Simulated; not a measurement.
# What strain does to MgSe (zincblende)

MgSe (zincblende), relaxed with r2SCAN in a plane-wave code. It is cubic, F-43m (No. 216); a = 5.947 Å in the conventional setting, 26.29 Å³ an atom. Around Mg lie 4 Se at 2.58 Å; around Se lie 4 Mg at 2.58 Å.

The axes x, y and z are those of this cell:
```yaml
crystal:
  lattice:
    - [0.00000, 2.97354, 2.97354]
    - [2.97354, 0.00000, 2.97354]
    - [2.97354, 2.97354, 0.00000]
  atoms:
    - { symbol: Mg, position: [0.00000, 0.00000, 0.00000] }
    - { symbol: Se, position: [0.25000, 0.25000, 0.25000] }
```

Unstrained: PBE gives a direct gap of 2.647 eV at Γ. The r2SCAN gap is direct at Γ: 3.334 eV. With HSE06 the gap is 3.620 eV and direct, at Γ. Meshes: PBE 8×8×8, r2SCAN 8×8×8, HSE06 6×6×6. Strains are changes of length per length, and xy shears are angles. After each strain the atoms were relaxed again with r2SCAN within the symmetry that the strain leaves, so tilts or polar shifts that break it weren't tested; points keep the names that they have in the unstrained zone. No spin polarisation and no zero-point or thermal motion; the cell was built from a prototype and may be hypothetical.

Changes of the least gap in eV (an overlap counts as a negative gap):
```tsv
strain	volume change (%)	space group	PBE	r2SCAN	HSE06	energy rise, r2SCAN (meV/atom)
uniaxial +5.43 % along x	+5.4	I-4m2	-0.291	-0.311	-0.315	14.9
epitaxial +2.27 % in the xy plane, free normal strain -3.25 %	+1.2	I-4m2	-0.155	-0.161	-0.164	3.7
xy shear, engineering strain (angle) +3.97 %	0.0	Imm2	-0.139	-0.145	-0.145	3.4
```

Uniaxial +5.43 % along x, other directions held. HSE06: the gap goes from 3.620 to 3.305 eV (-0.315 eV); with r2SCAN the top three valence levels at Γ, degenerate before, become 2+1 from the top over 162 meV. Stress change with r2SCAN, compression positive: xx -3.31, yy -1.96, zz -1.96 GPa.

Epitaxial +2.27 % in the xy plane, free normal strain -3.25 %. HSE06: the gap goes from 3.620 to 3.456 eV (-0.164 eV); with r2SCAN the top three valence levels at Γ, degenerate before, become 1+2 from the top over 139 meV. Stress change with r2SCAN, compression positive: xx -0.96, yy -0.96, zz 0.00 GPa.

Xy shear, engineering strain (angle) +3.97 %. HSE06: the gap goes from 3.620 to 3.475 eV (-0.145 eV); with r2SCAN the top three valence levels at Γ, degenerate before, become 1+1+1 from the top over 244 meV. Stress change with r2SCAN, compression positive: xx +0.01, yy +0.01, zz -0.04, xy -1.05 GPa.

The runs are scalar-relativistic, without spin-orbit coupling.

The meshes of the hybrids are coarse, so their gaps aren't converged to the digits shown.

The splittings at Γ are without spin-orbit coupling, which regroups them where it is of like size or larger.

Wall time of the runs with 2 atoms in the input: PBE single point (4 runs), 1.2 to 2.3 s each; r2SCAN single point (4 runs), 2.6 to 5.7 s each; HSE06 single point (4 runs), 31 to 38 s each. They ran on 4 threads of Arm Neoverse V1 (where recorded). Each time covers all that its run computed. Some hosts were shared, so the times are rough. The program was a development build.
